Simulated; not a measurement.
**Bi started on a Ga site next to Bi started on a Ga site in zincblende GaP, 64 atoms, charge 0**

All numbers come from an electronic-structure code (PAW, plane waves, no spin–orbit coupling) at the single k point (¼, ¼, ¼) without its symmetry partners. The atoms were relaxed with PBEsol in a fixed cell; other functionals are single points on those atoms unless said otherwise. The valence top and gap of the host come from its small cell on a dense mesh, with the band extrema sought between the mesh points, lined up by the mean potential, PBEsol gap 1.45 eV, HSE06 gap 2.24 eV, r²SCAN gap 1.83 eV.

Cell: a = 10.877 Å, b = 10.877 Å, c = 10.877 Å, α = 90.00°, β = 90.00°, γ = 90.00°.

Nearest atoms after relaxation, from the placed atom (for vacancies from the middle of the vacant sites): P at 2.67 Å, P at 2.67 Å, P at 2.68 Å, P at 2.69 Å.

Chemical potentials μ are those of reference phases of the elements at zero temperature by the same functional (the usual solids, diamond for C, grey Sn, and the molecules H2, N2, O2, F2, Cl2, Br2 and S8).

```csv
functional,E(defect) − E(host) − Σ nμ + q·E_VBM (eV),monopole (eV),alignment (eV),formation energy at E_F = VBM (eV),moment (μB),"wall time, shared host"
PBEsol,5.38,0.00,0.00,5.38,0 (no spin),20 s on NVIDIA H100 (relaxation)
HSE06,6.61,0.00,0.00,6.61,0 (no spin),51 s on NVIDIA H100
r²SCAN,6.38,0.00,0.00,6.38,0 (no spin),8.8 s on NVIDIA H100
```

HSE06 one-electron levels near the gap (the ten most localised at most), from the host's valence top:

```tsv
level (eV)	spin	filling	atoms sharing it	element of the atom with most weight
-0.14	both	2.00	51.4	spread
-0.14	both	2.00	51.8	spread
0.66	both	2.00	14.6	P
0.94	both	2.00	16.1	P
```

r²SCAN one-electron levels near the gap (the ten most localised at most), from the host's valence top:

```csv
level (eV),spin,filling,atoms sharing it,element of the atom with most weight
-0.11,both,2.00,51.5,spread
-0.11,both,2.00,51.9,spread
0.59,both,2.00,14.8,P
0.84,both,2.00,16.4,P
```

All elements are taken at their own reference at once; growth conditions shift these energies, within the limits that competing phases set.

One k point and a cell of this size can leave errors of several tenths of an eV in such numbers.
